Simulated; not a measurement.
InF$_{3}$ (Pm-3m) at 3 levels of theory

One geometry, relaxed with PBE; plane waves with PAW potentials, scalar-relativistic. No spin polarisation. Gaps are the least over mesh and band path; pressure is positive in compression, and isn't given for hybrids.

```cif
data_structure
_symmetry_space_group_name_H-M 'Pm-3m'
_symmetry_Int_Tables_number 221
_cell_length_a 4.1886
_cell_length_b 4.1886
_cell_length_c 4.1886
_cell_angle_alpha 90.000
_cell_angle_beta 90.000
_cell_angle_gamma 90.000
_cell_volume 73.49
loop_
_atom_site_label
_atom_site_type_symbol
_atom_site_symmetry_multiplicity
_atom_site_Wyckoff_symbol
_atom_site_fract_x
_atom_site_fract_y
_atom_site_fract_z
_atom_site_occupancy
In1 In 1 b 0.50000 0.50000 0.50000 1
F1 F 3 c 0.00000 0.50000 0.50000 1
```

```
level  cutoff (eV)  k mesh  gap (eV)  pressure (GPa)
  PBE          420   6×6×6      3.63             0.0
```

**Question.** What comes out on the same cell with r2SCAN, HSE06?

**Answer.**
| level | cutoff (eV) | k mesh | gap (eV) | pressure (GPa) |
| --- | --- | --- | --- | --- |
| r2SCAN | 500 | 6×6×6 | 4.56 | -3.3 |
| HSE06 | 420 | 4×4×4 | 5.91 | - |

The cell was found from a structure generator's guess, not taken from experiment.

Wall time of the runs with 4 atoms in the input, where recorded: PBE cell relaxation (2 runs), 3.7 to 3.9 s each; PBE single point, 26 s; r2SCAN single point, 26 s; HSE06 single point, 2 min. They ran on one thread of Intel Xeon 6975P-C (Granite Rapids). The times give a sense of scale, and aren't a controlled comparison. The hosts were shared, and the program was a development build.
